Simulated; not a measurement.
This guess for Hf3TiO8 is about to be relaxed.

```cif
data_structure
_symmetry_space_group_name_H-M 'Pm-3m'
_symmetry_Int_Tables_number 221
_cell_length_a 5.2619
_cell_length_b 5.2619
_cell_length_c 5.2619
_cell_angle_alpha 90.000
_cell_angle_beta 90.000
_cell_angle_gamma 90.000
_cell_volume 145.69
loop_
_atom_site_label
_atom_site_type_symbol
_atom_site_symmetry_multiplicity
_atom_site_Wyckoff_symbol
_atom_site_fract_x
_atom_site_fract_y
_atom_site_fract_z
_atom_site_occupancy
Hf1 Hf 3 d 0.50000 0.00000 0.00000 1
Ti1 Ti 1 b 0.50000 0.50000 0.50000 1
O1 O 8 g 0.75000 0.25000 0.25000 1
```

Method: DFT PBE, scalar-relativistic, plane waves, PAW. Cutoff 420 eV, Gaussian smearing, Γ-centred meshes. Cell and atoms relax first on a coarse mesh and then on a converged one. In between, the cell is made exact in the group found at 0.06 Å. The steps can't lower the symmetry of their start. Collinear spin, starting moments Ti 1.0 μB; they died out on the coarse mesh, so the last step has no spin.

A guess keeps its type if space group and coordination stay and the shape of the cell changes little (axis ratios within about 15 %, angles within 6°); the volume may change.

Q: Does it keep its structure type, or change into something else?

A: It keeps its type. The symmetry stays Pm-3m (No. 221). The volume per atom shrinks by 12.2 %, from 12.1 to 10.7 Å³. The shortest distance goes from 2.28 Å (Hf–O and Ti–O) to 2.15 Å (Ti–O). Counting neighbours within 15 % of an atom's shortest distance, the start has Hf 8, O 4, Ti 8 and the end Hf 8, O 4, Ti 8.

Formation energies are uncorrected and refer to the elements' standard structures at the same level (O₂ as a molecule).

Q: At what energy does it end?

A: −3.187 eV/atom. A negative formation energy is needed for stability but isn't enough: competing phases decide.

The last run used a 6×6×6 mesh for its 12-atom cell and Gaussian smearing of 0.02 eV. Spin–orbit coupling, which can matter for Hf, is left out. A structure relaxed within its symmetry needn't be a true minimum.

Wall times with 12 atoms in the input, where recorded: PBE single point, 38 s; PBE cell relaxation (2 runs), 61 s to 2.6 min each. They ran on one thread of Intel Xeon at 2.7 GHz. Launch command: `dft run input.yaml --threads 1 --pin off --max-ram 2560MiB --backend cpu --events-out ev --progress --plain --runs-dir out`. This isn't a like-for-like benchmark. The hosts were shared, so the times are rough. The program was a development build.
